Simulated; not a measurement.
## Ta, omega (AlB2-type): geometry optimisation

Computed with an electronic-structure code, DFT, RPBE, plane waves (420 eV) with PAW, scalar-relativistic. (PAW data from PBE, frozen cores regenerated.)

k-point mesh 8×8×11, Fermi-Dirac smearing 0.1 eV, no spin polarisation. Cell and atoms relax.

Starting structure:

```yaml
crystal:
  lattice:
    - [4.67351, 0.00000, 0.00000]
    - [-2.33676, 4.04738, 0.00000]
    - [0.00000, 0.00000, 2.86486]
  atoms:
    - { symbol: Ta, position: [0.00000, 0.00000, 0.00000] }
    - { symbol: Ta, position: [0.33333, 0.66667, 0.50000] }
    - { symbol: Ta, position: [0.66667, 0.33333, 0.50000] }
```

The pressure at the start is 10.0 GPa. By how much does the volume change?

From 18.06 to 18.99 Å³ per atom, 5.1 %. The final cell has a = 4.893 Å, c = 2.747 Å (c/a = 0.561).

How much energy does the relaxation gain?

114.4 meV per atom.

Path of the relaxation (the plane waves are chosen anew near the end, which can shift the energy a little):

```tsv
step	E − E(final) (meV/atom)	V (Å³/atom)	P (GPa)	max force (eV/Å)
0	114.40	18.063	9.97	0.000
1	10.10	19.416	-3.91	0.000
2	1.49	19.135	-1.35	0.000
3	0.74	18.975	0.13	0.000
4	0.74	18.990	0.00	0.000
5	0.00	18.990	0.03	0.000
```

The RPBE relaxation behind this (3 atoms in its input) took 9.8 s of wall time on 2 threads of Arm Neoverse V2. The host was shared, so the time is rough. The program was a development build.
